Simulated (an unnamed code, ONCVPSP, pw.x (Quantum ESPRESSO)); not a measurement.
Al (Z = 13) (fcc): variants of one ONCV potential in the solid

aluminium (Al), optimised norm-conserving Vanderbilt (ONCV), made with ONCVPSP 4.0.1 (PBE, scalar-relativistic). Core [Ne], reference 3s2 3p1. Waves: 3s: rc 1.90 bohr, ncon 3, nbas 5, qcut 2.9 1/bohr, 1 projector; 3p: rc 1.90 bohr, ncon 3, nbas 7, qcut 3.9 1/bohr, 1 projector; d scattering state at 0.09 Ha: rc 1.45 bohr, ncon 4, nbas 9, qcut 7.1 1/bohr, 2 projectors, debl 1.4 Ha. Local part: polynomial inside 1.30 bohr (lpopt 4, dvloc0 0 Ha). Core correction: Teter function, fcfact 2.75, rcfact 1.2.

Crystal test: fcc Al in pw.x 7.5, no spin, 14³ k-points, Fermi–Dirac smearing 0.01 Ry, cutoffs set for each file from its atomic test. The reference is all-electron LAPW (unnamed code) with the same functional, mesh and smearing; V0 and B0 come from Birch–Murnaghan fits to the pressures at five volumes. Errors are pseudo minus all-electron; Δ is the rms difference of the E(V) curves that follow from these fits, minima aligned, over ±6 % about the mean V0. Mesh and smearing are coarse, so the numbers serve the comparison and aren't converged zero-temperature values; the lattice is a test structure that the element need not adopt.

All-electron: a0 = 4.040 Å (V0 = 16.49 Å³/atom), B0 = 76.6 GPa.

```csv
change,cutoffs (Ry),pw.x,a0 (Å),a0 error (%),B0 error (%),Δ (meV/atom),mean pressure error (GPa)
base,50/200,converged,4.042,+0.04,-0.6,0.3,+0.09
p: qcut 3.4,50/200,converged,4.042,+0.05,-0.6,0.4,+0.10
"core correction polynomial model core, fcfact 0.65",50/200,converged,4.026,-0.35,+1.0,2.9,-0.80
"local potential polynomial inside 0.70 bohr (lpopt 4, dvloc0 0 Ha)",50/200,failed after 4 of 5 volumes: no self-consistency to 1e-9 Ry within 70 iterations,–,–,–,–,–
"core correction Teter function, fcfact 6.1, rcfact 1.2",50/200,converged,4.032,-0.20,+0.3,1.7,-0.45
```

**Question.** Give the row for: core correction Teter function, fcfact 2.75, rcfact 1.02.

**Answer.** pw.x: converged; mean pressure error (GPa): +0.30; a0 (Å): 4.046; a0 error (%): +0.13; B0 error (%): -1.7; Δ (meV/atom): 1.1.

Cost: 6 of the runs behind this (ONCVPSP) took 3.5 to 5.4 s of wall time each (median 4.2 s), on one thread of Intel Xeon at 2.6 GHz. Launch command: `oncvpsp.x < Al.dat > Al.out`. The hosts were shared with other jobs.
